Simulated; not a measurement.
**What a trial cell of CrTe relaxes into**

All numbers below come from DFT PBE, scalar-relativistic, plane waves, PAW. Cutoff 420 eV, Γ-centred k mesh, Gaussian smearing, collinear spin, first started from parallel moments.

CrTe was placed on the wurtzite structure type (P6_3mc, No. 186), with Cr in place of Zn, Te in place of O, at a guessed volume.

```
Cr Te
1.0
     4.12669    0.00000    0.00000
    -2.06334    3.57382    0.00000
     0.00000    0.00000    6.60875
Cr Te
2 2
Direct
  0.33333 0.66667 0.00000
  0.66667 0.33333 0.50000
  0.33333 0.66667 0.38210
  0.66667 0.33333 0.88210
```

Cell and atoms relax at zero pressure; the relaxation can't lower the symmetry of the start. After a coarse first stage the cell is made exact in the group found at 0.06 Å.

The zero of energy is the elements' standard structures at the same level; no fitted shifts are applied.

(1) Describe the relaxed structure.

(2) What are its volume, energy, gap and moment?

Answers

(1) It keeps P6_3mc (No. 186). The result has the wurtzite structure. Conventional cell: a = 4.392 Å, c = 7.318 Å. Around Cr lie 4 Te at 2.71 Å; around Te lie 4 Cr at 2.71 Å.

```cif
data_structure
_symmetry_space_group_name_H-M 'P6_3mc'
_symmetry_Int_Tables_number 186
_cell_length_a 4.3925
_cell_length_b 4.3925
_cell_length_c 7.3185
_cell_angle_alpha 90.000
_cell_angle_beta 90.000
_cell_angle_gamma 120.000
_cell_volume 122.28
loop_
_atom_site_label
_atom_site_type_symbol
_atom_site_symmetry_multiplicity
_atom_site_Wyckoff_symbol
_atom_site_fract_x
_atom_site_fract_y
_atom_site_fract_z
_atom_site_occupancy
Cr1 Cr 2 b 0.33333 0.66667 0.00584 1
Te1 Te 2 b 0.33333 0.66667 0.37626 1
```

(2) The volume per atom is 30.57 Å³, the density is 4.88 g/cm³ and the energy over the elements is 0.15 eV/atom. The gap on the 12×12×6 mesh is 0 eV (a metal) and the net moment per atom is 2.00 μB. The largest site moment is 3.63 μB.

The final run used a 12×12×6 mesh on its 4-atom cell and 0.10 eV smearing. The k mesh leaves about 4 meV/atom of noise in metals. Spin–orbit coupling is left out. Symmetry constrained the relaxation, so the result can be a saddle point.

Cost: 3 runs of about 4.4 core-minutes in all, on Intel Xeon 6975P-C (Granite Rapids) (shared hosts).